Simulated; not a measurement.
**Sn started on a Si site and a Si vacancy, 7.55 Å apart on the ideal sites in zincblende SiC, 63 atoms, charge 0**

All numbers come from an electronic-structure code (PAW, plane waves, no spin–orbit coupling) at the single k point (¼, ¼, ¼) without its symmetry partners. The atoms were relaxed with PBEsol in a fixed cell; other functionals are single points on those atoms unless said otherwise. The valence top and gap of the host come from its small cell on a dense mesh, with the band extrema sought between the mesh points, lined up by the mean potential, PBEsol gap 1.24 eV, r²SCAN gap 1.71 eV.

Cell: a = 8.714 Å, b = 8.714 Å, c = 8.714 Å, α = 90.00°, β = 90.00°, γ = 90.00°.

Nearest atoms after relaxation, from the placed atom (for vacancies from the middle of the vacant sites): C at 2.08 Å, C at 2.08 Å, C at 2.08 Å, C at 2.09 Å, Si at 3.12 Å, Si at 3.12 Å, Si at 3.12 Å, Si at 3.12 Å.

Chemical potentials μ are those of reference phases of the elements at zero temperature by the same functional (the usual solids, diamond for C, grey Sn, and the molecules H2, N2, O2, F2, Cl2, Br2 and S8).

```tsv
functional	E(defect) − E(host) − Σ nμ + q·E_VBM (eV)	monopole (eV)	alignment (eV)	formation energy at E_F = VBM (eV)	moment (μB)	wall time, shared host
PBEsol	11.00	0.00	0.00	11.00	2.0	46 s on 7 threads of Neoverse-V2 (relaxation)
r²SCAN	10.71	0.00	0.00	10.71	2.0 (absolute 3.7)	49 s on 7 threads of Neoverse-V2
```

r²SCAN one-electron levels near the gap (the ten most localised at most), from the host's valence top:

| level (eV) | spin | filling | atoms sharing it | element of the atom with most weight |
| --- | --- | --- | --- | --- |
| -0.23 | up | 1.00 | 11.2 | C |
| 0.72 | down | 0.00 | 11.1 | C |
| 1.04 | up | 0.00 | 3.5 | C |
| 1.33 | down | 0.00 | 5.2 | C |
| 1.61 | down | 0.00 | 5.7 | C |

All elements are taken at their own reference at once; growth conditions shift these energies, within the limits that competing phases set.

One k point and a cell of this size can leave errors of several tenths of an eV in such numbers.
